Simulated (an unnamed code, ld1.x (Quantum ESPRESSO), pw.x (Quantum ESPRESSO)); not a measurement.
Equation-of-state test of one TM potential (scandium (Sc))

ld1.x (Quantum ESPRESSO) 7.5 input, shortened:

```
&input
   title='Sc', zed=21., rel=1, dft='PBESOL', iswitch=3,
   config='[Ar] 3d1 4s2 4p0'
 /
 &inputp
   pseudotype=2, tm=.true., lloc=0,
   nlcc=.false.
 /
3
4P  2  1   0.00   0.00  3.05  3.05  0.0
3D  3  2   1.00   0.00  2.30  2.30  0.0
4S  1  0   2.00   0.00  2.15  2.15  0.0
 &test
   configts(1)='3d1 4s2 4p0'
 /
```

Crystal test: bcc Sc in pw.x 7.5, no spin, 13³ k-points, Fermi–Dirac smearing 0.01 Ry, cutoffs 55/220 Ry. The reference is all-electron LAPW (unnamed code) with the same functional, mesh and smearing; V0 and B0 come from Birch–Murnaghan fits to the pressures at five volumes. Errors are pseudo minus all-electron; Δ is the rms difference of the E(V) curves that follow from these fits, minima aligned, over ±6 % about the mean V0. Mesh and smearing are coarse, so the numbers serve the comparison and aren't converged zero-temperature values; the lattice is a test structure that the element need not adopt.

All-electron: a0 = 3.635 Å (V0 = 24.01 Å³/atom), B0 = 54.6 GPa.

Question: How far does the potential miss the all-electron equation of state?

Answer: mean pressure error (GPa): +2.00; a0 (Å): 3.679; a0 error (%): +1.22; B0 error (%): -5.3; Δ (meV/atom): 10.3. This is a poor potential for the solid.

```json
{"V (Å³/atom)": "22.786", "P all-electron (GPa)": "3.09", "P pseudo (GPa)": "5.26"}
{"V (Å³/atom)": "23.385", "P all-electron (GPa)": "1.49", "P pseudo (GPa)": "3.57"}
{"V (Å³/atom)": "23.985", "P all-electron (GPa)": "0.05", "P pseudo (GPa)": "2.04"}
{"V (Å³/atom)": "24.585", "P all-electron (GPa)": "-1.25", "P pseudo (GPa)": "0.66"}
{"V (Å³/atom)": "25.184", "P all-electron (GPa)": "-2.42", "P pseudo (GPa)": "-0.59"}
```

Question: At the middle volume, how do free energy and pressure move when the wave cutoff is lowered (ecutrho kept at four times it)?

Answer:

```tsv
cutoff (Ry)	shift of F (meV/atom)	shift of P (GPa)
25	+1401.6	-24.59
33	+224.0	-8.18
44	+8.4	-0.51
```

The run at the middle volume (84 k-points, 9 iterations) took about 12 s on one core of a shared host (Neoverse-V1, 32 threads, 247 GiB, load 26).
